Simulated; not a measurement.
All numbers below come from an electronic-structure code, DFT PBE, scalar-relativistic, plane waves, PAW. All cells share a 420 eV cutoff and Γ-centred k meshes spaced about 0.3 Å⁻¹ or finer (0.25 for metals, 2π included). No spin polarisation.

All energies are static (0 K, no zero-point motion).

Two relaxed structures of Cd3N2:

A. Space group P-6m2 (No. 187), hexagonal, a = 9.650 Å, c = 4.242 Å. Cd is surrounded by 2 Cd at 3.31 Å; N is surrounded by 1 N at 1.10 Å.

B. Space group Cmmm (No. 65), orthorhombic, a = 7.770 Å, b = 8.066 Å, c = 8.467 Å. Cd on a site of symmetry mm2 has 2 Cd at 2.82 Å; Cd on a site of symmetry mmm is surrounded by 2 Cd at 2.82 Å; N is surrounded by 1 N at 1.11 Å.

Question: Which would you expect to be lower, and how large is the difference?

Answer: A is lower, by 20 meV/atom. A has space group P-6m2 (No. 187), 68.4 Å³/atom and a gap of 1.25 eV on its mesh; B has space group Cmmm (No. 65), 53.1 Å³/atom and no gap. Counting N atoms around Cd (those within 1.25 times the shortest such distance or 1.15 times the sum of covalent radii; a plus sign parts nearer from farther groups; the shortest distance is added where it is long for a bond; a slash parts the counts of unlike sites), A has Cd 2+2 from 4.0 Å and B has Cd 2+4 from 3.5 Å/6+2 from 4.5 Å. A and B both hold N–N pairs as short as in free N₂ molecules. Even the lower one lies +0.38 eV/atom against the reference forms of the elements (uncorrected), so neither is stable at this level. Both come from trial cells of a structure search, whose lowest cell (C2/m, 28.1 Å³/atom) lies 91 meV/atom below the lower of the two.

The k mesh leaves some 4 meV/atom of noise in the energy of each metallic cell. Weakly bound directions are ill-defined at this level, which has no dispersion term (P-6m2, Cmmm), and this can change margins and order among such cells. Kohn–Sham gaps at this level usually fall short of measured ones. Trial moments fell under 0.15 μB along the way in Cmmm; another start might hold them. Cells relaxed within their symmetry can be saddle points. Some structure types and database cells were kept out of the candidates from the start, so a known form may be missing.

Wall-clock times, where recorded: PBE single point (2 runs, 5 atoms), 39 to 43 s each on one thread; PBE cell relaxation (3 runs, 5 to 10 atoms), 40 s to 3.8 min each on 1 to 4 threads. They ran on Intel Xeon Platinum 8375C (Ice Lake). Launch command of the longest: `dft run input.yaml --threads 4 --pin off --max-ram 10240MiB --backend cpu --events-out ev --progress --plain --runs-dir out`. The times give a sense of scale, and aren't a controlled comparison. The hosts were shared, so the times are rough. The program was a development build.
